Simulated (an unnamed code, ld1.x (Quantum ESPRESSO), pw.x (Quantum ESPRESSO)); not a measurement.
## Sn: does the TM potential hold in the solid?

Sn (Z = 50), norm-conserving Troullier–Martins (Kleinman–Bylander form), made with ld1.x (Quantum ESPRESSO) 7.5 (PBEsol, scalar-relativistic). Core [Kr] 4d10, reference 5s2 5p2. Waves: 5s (bound): rc 2.00 bohr; 5p (bound): rc 2.65 bohr; 5d channel at 0.3 Ry: rc 2.25 bohr. Local part: all-electron potential smoothed inside 1.60 bohr (lloc = -2). Core correction: Bessel-smoothed model core inside 2.00 bohr.

Crystal test: bcc Sn in pw.x 7.5, no spin, 12³ k-points, Fermi–Dirac smearing 0.01 Ry, cutoffs 50/200 Ry. The reference is all-electron LAPW (unnamed code) with the same functional, mesh and smearing; V0 and B0 come from Birch–Murnaghan fits to the pressures at five volumes. Errors are pseudo minus all-electron; Δ is the rms difference of the E(V) curves that follow from these fits, minima aligned, over ±6 % about the mean V0. Mesh and smearing are coarse, so the numbers serve the comparison and aren't converged zero-temperature values; the lattice is a test structure that the element need not adopt.

All-electron: a0 = 3.738 Å (V0 = 26.10 Å³/atom), B0 = 55.2 GPa.

Problem. How far does the potential miss the all-electron equation of state?

Solution. mean pressure error (GPa): -2.07; a0 (Å): 3.689; a0 error (%): -1.29; B0 error (%): +6.2; Δ (meV/atom): 12.4. This is a poor potential for the solid. The logarithmic derivative shows an extra or strongly shifted pseudo pole above the reference energy (s near 0.61 Ry, d near 1.76 Ry).

| V (Å³/atom) | P all-electron (GPa) | P pseudo (GPa) |
| --- | --- | --- |
| 24.912 | 2.89 | 0.46 |
| 25.567 | 1.21 | -1.02 |
| 26.223 | -0.25 | -2.30 |
| 26.879 | -1.50 | -3.40 |
| 27.534 | -2.59 | -4.35 |

Problem. At the middle volume, how do free energy and pressure move when the wave cutoff is lowered (ecutrho kept at four times it)?

Solution.

```json
{"cutoff (Ry)": "22", "shift of F (meV/atom)": "+385.4", "shift of P (GPa)": "+1.67"}
{"cutoff (Ry)": "30", "shift of F (meV/atom)": "+116.9", "shift of P (GPa)": "+0.40"}
{"cutoff (Ry)": "40", "shift of F (meV/atom)": "+32.0", "shift of P (GPa)": "+0.22"}
```

The run at the middle volume (72 k-points, 7 iterations) took about 26 s on one core of a shared host (Neoverse-V1, 32 threads, 247 GiB, load 19).
